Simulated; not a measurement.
# AlN with an N vacancy: Gradients around a point defect

Defect: an N vacancy, cell charge +1, 31 atoms; a supercell of AlN (wurtzite type, P6_3mc) built from a structure deposited in the COD, with the ions relaxed around the defect (PBE).

```yaml
crystal:
  lattice:
    - [6.22600, 0.00000, 0.00000]
    - [-3.11300, 5.39187, 0.00000]
    - [0.00000, 0.00000, 9.96200]
  atoms:
    - { symbol: Al, position: [0.16667, 0.33333, 0.99090] }
    - { symbol: Al, position: [0.16667, 0.33333, 0.50154] }
    - { symbol: Al, position: [0.16442, 0.83221, 0.99909] }
    - { symbol: Al, position: [0.16548, 0.83274, 0.50064] }
    - { symbol: Al, position: [0.66779, 0.33558, 0.99909] }
    - { symbol: Al, position: [0.66726, 0.33452, 0.50064] }
    - { symbol: Al, position: [0.66779, 0.83221, 0.99909] }
    - { symbol: Al, position: [0.66726, 0.83274, 0.50064] }
    - { symbol: Al, position: [0.33615, 0.16385, 0.25096] }
    - { symbol: Al, position: [0.33370, 0.16630, 0.74956] }
    - { symbol: Al, position: [0.33615, 0.67230, 0.25096] }
    - { symbol: Al, position: [0.33370, 0.66740, 0.74956] }
    - { symbol: Al, position: [0.82770, 0.16385, 0.25096] }
    - { symbol: Al, position: [0.83260, 0.16630, 0.74956] }
    - { symbol: Al, position: [0.83333, 0.66667, 0.25204] }
    - { symbol: Al, position: [0.83333, 0.66667, 0.74930] }
    - { symbol: N, position: [0.16667, 0.33333, 0.69250] }
    - { symbol: N, position: [0.16508, 0.83254, 0.19038] }
    - { symbol: N, position: [0.16741, 0.83371, 0.69128] }
    - { symbol: N, position: [0.66746, 0.33492, 0.19038] }
    - { symbol: N, position: [0.66629, 0.33259, 0.69128] }
    - { symbol: N, position: [0.66746, 0.83254, 0.19038] }
    - { symbol: N, position: [0.66629, 0.83371, 0.69128] }
    - { symbol: N, position: [0.33251, 0.16749, 0.43949] }
    - { symbol: N, position: [0.33341, 0.16659, 0.94322] }
    - { symbol: N, position: [0.33251, 0.66502, 0.43949] }
    - { symbol: N, position: [0.33341, 0.66682, 0.94322] }
    - { symbol: N, position: [0.83498, 0.16749, 0.43949] }
    - { symbol: N, position: [0.83318, 0.16659, 0.94322] }
    - { symbol: N, position: [0.83333, 0.66667, 0.44140] }
    - { symbol: N, position: [0.83333, 0.66667, 0.94049] }
```

Sites (sets of like atoms) are named by element and the number of their first atom in this list.

The vacancy sits at fractional position (0.1667, 0.3333, 0.1900).

All values are calculated (DFT, r2SCAN, plane waves and PAW, scalar-relativistic, collinear spin, 500 eV cutoff, Γ-centred 4×4×2 k-points, Fermi–Dirac smearing 0.01 eV, cell charge +1), not measured. Start moments as typed (μB): 0.5 0 0 0 0 0 0 0 0.5 0 0.5 0 0.5 0 0 0 0 0 0 0 0 0 0 0 0 0 0 0 0 0 0 by atom.

V_zz is the principal component of the electric field gradient with the largest magnitude, η = (V_xx − V_yy)/V_zz and C_Q = eQV_zz/h.

Moments used: Q(27Al) = 146.6 mb; Q(14N) = 20.44 mb.

The last gradient column comes from a run on the pure host: its own cell of 4 atoms at the same lattice, r2SCAN, 12×12×7 k-points, ions relaxed with PBE. Small differences can come from the two k-meshes.

**Question.** What gradients do the nuclei at and around the defect feel?

**Answer.** The start moments die out, and the cell ends without spin.

```tsv
site	atoms alike	distance (Å)	V_zz (10²¹ V/m²)	η	C_Q (MHz)	V_zz (η) in the pure host
Al9	3	1.93	3.88	0.01	13.7	0.49 (0.00)
Al1	1	1.98	5.63	0.00	19.9	0.49 (0.00)
N25	3	3.05	0.99	0.06	0.488	-0.028 (0.00)
N24	3	3.06	0.89	0.05	0.440	-0.028 (0.00)
Al2	1	3.10	0.18	0.00	0.631	0.49 (0.00)
N18	3	3.11	1.57	0.26	0.776	-0.028 (0.00)
Al15	1	3.65	-0.099	0.00	-0.352	0.49 (0.00)
Al3	3	3.65	0.88	0.46	3.10	0.49 (0.00)
N31	1	4.37	-0.044	0.00	-0.022	-0.028 (0.00)
Al16	1	5.67	0.60	0.00	2.13	0.49 (0.00)
N19	3	5.86	0.21	0.24	0.102	-0.028 (0.00)
```

The nearest sites are listed, then the nearest (where missing) and the farthest of each element: 11 of 15 sites, with |V_zz| up to 1.21 on the others.

Against the pure host, among the host's own atoms, the gradient tensor moves most on Al1 at 1.98 Å, by 5.14 along its most changed direction (V_zz from 0.49 to 5.63); on N19, the farthest listed (5.86 Å), it moves by 0.23. On Al9 the largest value lies along another axis than in the host, so the two V_zz can't be compared directly. On Al15 the defect's part outweighs the host's, and V_zz turns sign along the same axis.

The defect repeats with the cell of 31 atoms, so it feels its images. N18, Al15, Al3, N31, Al16 and N19 lie about as near to a second image as to the first, so V_zz and η there (zeros too) aren't those beside a lone defect. A uniform background compensates the cell's charge. The program didn't check the stability of this electronic state in full, so a lower one may lie near. With these PAW files V_zz is typically within 2 to 3 % of all-electron values, but misses above 10 % occur on Al.  At these positions the forces reach 0.2 eV/Å with r2SCAN.

Time and hardware: of two timed runs behind this (inputs of 4 to 31 atoms), the shorter needed 22 s of wall time and the longer 48 s, on 1 to 4 threads of Arm Neoverse N1 or Arm Neoverse V2. Launch command of the longer: `dft run input.yaml --threads 4 --pin off --max-ram 8192MiB --backend cpu --events-out ev --progress --plain --runs-dir out`. The machines were shared, and the program was a development build.
